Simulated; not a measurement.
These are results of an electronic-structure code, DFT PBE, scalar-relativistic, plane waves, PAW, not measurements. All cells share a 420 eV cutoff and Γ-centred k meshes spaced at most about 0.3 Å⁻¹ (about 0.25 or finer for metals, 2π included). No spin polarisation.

Each guess is relaxed in cell and atoms at zero pressure, on a coarse mesh first where it starts far from rest and then on a converged one. The steps can't lower the symmetry of the start, but it can rise. Energies are static (0 K, no zero-point motion).

Two unrelaxed guesses for In₂SbAs:

A.

```
In Sb As
1.0
     4.19317    0.00000    0.00000
    -2.09658    3.63139    0.00000
     0.00000    0.00000    6.89439
In Sb As
2 1 1
Cartesian
  2.0966 1.2105 3.4513
  0.0000 2.4209 0.0041
  2.0966 1.2105 6.0320
  0.0000 2.4209 2.5848
```

B.

```
In Sb As
1.0
     5.98625    0.00000    0.00000
     0.00000    3.49998    2.71506
     0.00000   -3.49998    2.71506
In Sb As
2 1 1
Direct
  0.50000 0.35971 0.68369
  0.50000 0.68369 0.35971
  0.50000 0.05251 0.05251
  0.00000 0.86944 0.86944
```

Problem. Do they relax into the same structure? If not, which is lower?

Solution. No. A ends lower, by 261 meV/atom. A: P3m1 at 26.2 Å³/atom → P3m1 at 33.0 Å³/atom; B: Amm2 at 28.4 Å³/atom → Amm2 at 29.4 Å³/atom. Counting As or Sb atoms around In (for each partner element, those within 1.25 times its shortest distance or 1.15 times the sum of covalent radii, where it is the nearest in units of that sum or under 1.3; a plus sign parts groups by distance over the sum of covalent radii), the end of A has In 4 and the end of B has In 4+1. End of A. Conventional cell: a = 4.524 Å, c = 7.450 Å. In on its first site is surrounded by 3 As at 2.74 Å and 1 Sb at 2.88 Å; around Sb lie 4 In at 2.82–2.88 Å; As has 4 In at 2.69–2.74 Å; 1 more site not described. End of B. Conventional cell: a = 3.802 Å, b = 9.907 Å, c = 6.244 Å. In is surrounded by 2 As at 2.97 Å, 2 Sb at 3.19–3.28 Å, 3 In at 3.41–3.58 Å, 2 In at 3.80 Å and 1 Sb at 3.93 Å; Sb has 2 As at 2.82 Å and 4 In at 3.19–3.28 Å; As is surrounded by 2 Sb at 2.82 Å and 4 In at 2.97 Å.

Cells without such a test can be saddle points. Shaken at random and relaxed again, the end of A came back. Neither end is the lowest form computed: that has Sb and As ordered on zinc blende sites, space group P-4m2 (No. 115) and lies 13 meV/atom below the better end. Spin–orbit coupling, which can matter for Sb, is left out. Some types were kept out of the candidates beforehand, so the set may lack a known form.
